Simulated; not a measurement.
## MgTl: reading a single point

```
CELL_PARAMETERS angstrom
3.56272 0.00396 0.00456
0.00396 3.55819 -0.00467
0.00456 -0.00467 3.59164
ATOMIC_POSITIONS crystal
Mg 0.01415 0.99643 0.01428
Tl 0.51814 0.53896 0.46833
```

Method: PBEsol, spin-orbit coupling; PAW, plane waves to 420 eV, 5×5×5 (shifted by 0.5, 0, 0 steps) mesh, fermi-dirac occupations (width 0.0109 eV), atoms fixed.

The state carries no moments; the state need not be the lowest.

- Charges: Bader charges in e: Mg +1.37, Tl -1.37. In the mean Mg gives up most and Tl takes most.
- Electronic structure: It is a metal, with about 0.64 states/eV a cell as the mean within 0.25 eV of the Fermi level, mostly Tl p (74 %).
- Stress: The pressure is 1.6 GPa (compression positive), so with the atoms held at these fractions the cell would first expand. The principal stresses -0.2, 1.1, 4.0 GPa differ, so its shape would change too.
- Formation energy: -0.09 eV an atom against the elements' usual phases (free molecules for gases, crystals otherwise, with no correction for O₂ or N₂), so it is bound against them; other compounds may still compete. Relaxing would lower it.
- Forces: The largest is on Tl2 (and as large on other atoms): 0.46 eV/Å, components (-0.03, -0.31, 0.33). It makes 147° with the line to a nearest neighbour, Mg1 at 2.91 Å, pointing away from it.

Origin: a known structure type with other elements, at an estimated volume, so it need not be a known compound. Caveats: the k mesh is coarse if the cell is a metal.

Timing: the run behind this (2 atoms in its input) took 27 s of wall time on 2 threads (processor not recorded). The program was a development build.
